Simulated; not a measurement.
A free-standing honeycomb monolayer of BAs was relaxed with 5 functionals in a PAW code, cell and atoms free, the symmetry of the start kept (meshes: PBE 12×12×1, r2SCAN 12×12×1, PBEsol 12×12×1, LDA 12×12×1, HSE06 6×6×1). These are computed values for a spin-unpolarised cell that may be hypothetical; none is a measurement.

The r2SCAN result:
```xyz
2
Lattice="3.3657 0.0000 0.0000 -1.6829 2.9148 0.0000 0.0000 0.0000 24.6000" Properties=species:S:1:pos:R:3 pbc="T T F"
B     0.0000    1.9432    8.1999
As    1.6829    0.9716    8.2001
```
Two periodic directions, a and b.

In-plane lattice: a = 3.366 Å, b = 3.366 Å, γ = 120.0°; thickness between the outer nuclei 0.00 Å. Around B lie 3 As at 1.94 Å; around As lie 3 B at 1.94 Å.

Question: How does the cell change with HSE06?

Answer: a = 3.363 Å; the area differs by -0.1 % from r2SCAN's. Around B lie 3 As at 1.94 Å; around As lie 3 B at 1.94 Å.

Question: How does the cell change with PBEsol?

Answer: a = 3.362 Å; the area differs by -0.2 % from r2SCAN's. B is surrounded by 3 As at 1.94 Å; As is surrounded by 3 B at 1.94 Å.

Question: Held at the r2SCAN cell, what mean stress do LDA and PBE find, and does its sign point to their own minimum?

Answer: Yes. LDA -1.43 N/m, and its relaxed area is -1.7 % from r2SCAN's; PBE +0.90 N/m, and its relaxed area is +1.1 % from r2SCAN's. Compression counts positive, so a positive stress asks for a larger cell.

Run times: 7 timed runs behind this (inputs of 2 atoms) took 3.3 to 85 s of wall time each (median 4 s), on 2 threads of AMD EPYC 7R13 (Zen 3), plus one NVIDIA H100 GPU for 5 of the runs. Of these: LDA relaxation, 3.3 s on one NVIDIA H100 GPU, with 2 threads; HSE06 relaxation, 85 s on one NVIDIA H100 GPU, with 2 threads. Each time covers all that its run computed. The hosts were shared, and the program was a development build.
